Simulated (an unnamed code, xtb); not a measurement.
**Redistribution: C3H6O2 + C2H3F3 → C2H4O2 + C3H5F3**

Species: C3H6O2 `CCC(=O)O`, singlet; C2H3F3 (1,1,2-trifluoroethane) `FCC(F)F`, singlet; C2H4O2 (acetic acid) `CC(=O)O`, singlet; C3H5F3 `CC(F)C(F)F`, singlet. The partners trade CH3 for H; both sit on C, so the bond types are kept.

Shapes, held fixed at every level: PBE0-D4/def2-TZVP. Flexible molecules stand in one conformer, not always the lowest. Programs: unnamed code, xtb 6.7.1. The zero-point and thermal change to 298 K, harmonic and unscaled (PBE0-D4/def2-TZVP), is -1.7 kJ/mol.

```csv
level,kind,ΔH(298 K) (kJ/mol),less CCSD(T)/CBS estimate,core time (sum over the molecules)
GFN2-xTB,semi-empirical,-18.5,+3.0,–
SPW92/def2-TZVPP,LDA,-25.1,-3.6,11 s
PBE-D4/def2-TZVPP,GGA,-21.5,0.0,22 s
r2SCAN-D4/def2-TZVPP,meta-GGA,-24.2,-2.7,40 s
wB97M-V/def2-TZVPP,range-separated hybrid,-22.7,-1.2,87 s
MP2/def2-TZVPP,perturbation theory,-20.9,+0.6,–
CCSD/def2-TZVPP,coupled cluster or CI,-20.4,+1.1,–
CCSD(T)/CBS estimate,coupled cluster or CI,-21.5,0.0,28 min
```

The highest level, CCSD(T)/CBS estimate, gives ΔH(298 K) = -21.5 kJ/mol; the levels span -25.1 to -18.5. The column of differences is taken from that level and isn't an error. No measured value is set beside it here. The CBS estimate extrapolates MP2 from def2-TZVPP and def2-QZVPP and adds CCSD(T) − MP2 in the triple-zeta set, cores frozen. Core time is wall time times threads, on shared x86 and Arm servers, and rough.

Timing: runs on 1 to 4 threads of various Arm Neoverse and Intel Xeon processors (where recorded). Some hosts were shared with other jobs. The unnamed code was a development build.
